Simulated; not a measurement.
Migration barriers of interstitials in zincblende crystals

Calculated with an electronic-structure code (density functional theory, PAW, plane waves); no spin–orbit coupling unless a column names it. Nudged elastic band with a climbing image, PBEsol, fixed supercells of 65 atoms, the single k point (¼, ¼, ¼) without its symmetry partners, no charge corrections. The last column is HSE06 on the PBEsol first end and highest image.

| crystal | atom that jumps | cell charge | moment (μB) | jump of the moving atom (Å) | barrier forward (eV) | barrier back (eV) | HSE06 forward (eV) |
| --- | --- | --- | --- | --- | --- | --- | --- |
| BeS | Au | +1 | 0 (no spin) | 1.80 | 0.29 | 0.29 | 0.35 |
| BeSe | Au | +1 | 0 (no spin) | 2.98 | 0.15 | 0.26 | 0.06 |
| GaAs | Ag | +1 | 0 (no spin) | 2.52 | 0.32 | 0.38 | – |
| GaAs | Mg | +2 | 0 (no spin) | 2.47 | ? | ? | – |
| GaAs | Na | +1 | 0 (no spin) | 2.45 | 0.79 | 0.94 | – |
| GaP | Ag | +1 | 0 (no spin) | 2.33 | 0.19 | 0.35 | 0.25 |
| HgS | Na | +1 | 0 (no spin) | 2.44 | 0.39 | 0.30 | 0.43 |
| ZnO | Na | +1 | 0 (no spin) | 1.96 | 0.46 | 0.39 | 0.65 |
| ZnS | Ag | +1 | 0 (no spin) | 2.35 | 0.30 | 0.30 | 0.35 |
| ZnS | Na | +1 | 0 (no spin) | 2.32 | 0.69 | 0.95 | 0.75 |

Q: Estimate the barrier for the jump of Mg in GaAs (interstitial, charge +2).

A: The run gave 0.77 eV forward and 0.71 eV back.

Q: With an assumed attempt frequency of 10¹³ per second, and taking the larger of each row's two barriers, how often does the easiest jump occur at 300 K and at 1000 K?

A: Au in BeSe (q = +1), 0.26 eV: 10¹³·exp(−0.26/0.02585) ≈ 4e+08 and 10¹³·exp(−0.26/0.08617) ≈ 5e+11 per second.

Each band follows one chosen jump, which needn't be the easiest path; unequal barriers mean that the two ends are different sites or relaxed differently. The one k point singles out an axis, so ends can be distorted along it. These are migration barriers alone; diffusion also needs the defect to form.

Cost: 10 timed runs behind this (PBEsol path search; inputs of 65 atoms) took 24 to 61 s of wall time each (median 39 s), on one NVIDIA GB200 or GB300 or H100 GPU, with 4 to 8 threads of AMD EPYC 7R13 or Arm Neoverse V2. Launch command of the longest: `dft run in.yaml --threads 4 --pin off --max-ram 42750MiB --runs-dir r --events-out ev --progress --plain --backend cuda --devices 0, --max-vram 37GiB`. The hosts were shared with other jobs. The program was a development build.
